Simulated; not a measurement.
Level of theory: DFT PBE, scalar-relativistic, plane waves, PAW. Settings: cutoff 420 eV, Γ-centred meshes spaced at most about 0.3 Å⁻¹, and about 0.25 Å⁻¹ or finer for metals (2π included), Gaussian smearing. No spin polarisation.

These are static total energies at zero pressure.

Compare these two cells of Zn₂O, each relaxed at this level.

A. Space group P3m1 (No. 156), trigonal, a = 3.169 Å, c = 9.570 Å. Zn on its first site is surrounded by 4 O at 1.95–1.99 Å and 12 Zn at 3.17–3.36 Å; Zn on its second site is surrounded by 3 O at 2.02 Å, 3 Zn at 2.81 Å and 6 Zn at 3.17 Å; Zn on its third site is surrounded by 1 O at 1.96 Å and 3 Zn at 2.62 Å; around Zn on its fourth site lie 3 Zn at 2.62 Å, 3 Zn at 2.81 Å, 1 O at 3.00 Å and 6 Zn at 3.17 Å; around O on its first site lie 4 Zn at 1.96–1.99 Å; 1 more site not described.

B. Space group R-3m (No. 166), trigonal, a = 3.003 Å, c = 14.131 Å. Zn is surrounded by 3 O at 2.18 Å, 3 Zn at 2.69 Å, 6 Zn at 3.00 Å and 3 Zn at 3.17 Å; around O lie 6 Zn at 2.18 Å.

Task: Which would you expect to be lower, and how large is the difference?

Result: A is lower, by 140 meV/atom. A has space group P3m1 (No. 156), 13.9 Å³/atom and no gap on its mesh; B has the anti-cadmium chloride type, space group R-3m (No. 166), 12.3 Å³/atom and no gap. Counting O atoms around Zn (those within 1.25 times the shortest such distance or 1.15 times the sum of covalent radii, 1.27 where that leaves under three; the shortest distance is added where it exceeds 1.18 times the sum of covalent radii; a slash parts the counts of unlike sites), A has Zn 1/1 from 3.0 Å/3/4 and B has Zn 3. The lower one is the more open, so pressure narrows the difference. Both come from invented guesses.

Cells relaxed within their symmetry can be saddle points.
